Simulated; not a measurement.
Theory: DFT PBE, scalar-relativistic, plane waves, PAW. Cutoff 420 eV, Γ-centred meshes of about 0.25 Å⁻¹ or finer for metals and 0.3 Å⁻¹ for insulators (2π included), Gaussian smearing. No spin polarisation.

All energies are static (0 K, no zero-point motion).

Two relaxed structures of GaSe4:

A.

```
Ga Se
1.0
     5.33975    0.00000    0.00000
     0.00000    5.33975    0.00000
     0.00000    0.00000    9.74461
Ga Se
2 8
Direct
  0.50000 0.50000 0.50000
  0.00000 0.00000 0.00000
  0.81367 0.37840 0.89346
  0.87840 0.31367 0.39347
  0.12160 0.68633 0.39347
  0.62160 0.81367 0.10654
  0.31367 0.12160 0.60654
  0.68633 0.87840 0.60654
  0.18633 0.62160 0.89346
  0.37840 0.18633 0.10654
```

B.

```
Ga Se
1.0
     3.78935    0.00000    0.00000
    -1.89467    3.28167    0.00000
     0.00000    0.00000   21.97328
Ga Se
2 8
Direct
  0.00000 0.00000 0.05601
  0.00000 0.00000 0.94399
  0.33333 0.66667 0.10978
  0.66667 0.33333 0.89022
  0.33333 0.66667 0.71508
  0.00000 0.00000 0.64449
  0.00000 0.00000 0.35551
  0.33333 0.66667 0.42624
  0.66667 0.33333 0.57376
  0.66667 0.33333 0.28492
```

Task: Which is lower in energy, and by how much?

Result: B is lower, by 22 meV/atom. A has space group P-42_1c (No. 114), 27.8 Å³/atom and no gap on its mesh; B has space group P-3m1 (No. 164), 27.3 Å³/atom and a gap of 0.41 eV. Counting Se atoms around Ga (those within 1.25 times the shortest such distance or 1.15 times the sum of covalent radii), A has Ga 4 and B has Ga 3. A holds Se–Se pairs (shortest 2.38 Å); in B the shortest Se–Se distance is 2.68 Å, near bonding range too. Both come from trial cells of a structure search.

The k mesh leaves some 4 meV/atom of noise in the energy of each metallic cell. No dispersion correction is applied, so the spacing and binding between layers, chains or molecules are poorly described (P-42_1c, P-3m1), and this can change margins and order among such cells. Kohn–Sham gaps at this level usually fall short of measured ones. With atoms moved at random, B came back. A had no clear such test and can be a saddle point.

Time and hardware: of two of the runs behind this (PBE cell relaxation; inputs of 10 atoms), the shorter took 2 min of wall time and the longer 2.1 min, on one thread of Intel Xeon at 2.7 GHz. Launch command: `dft run input.yaml --threads 1 --pin off --max-ram 2560MiB --backend cpu --events-out ev --progress --plain --runs-dir out`. The hosts were shared with other jobs. The program was a development build.
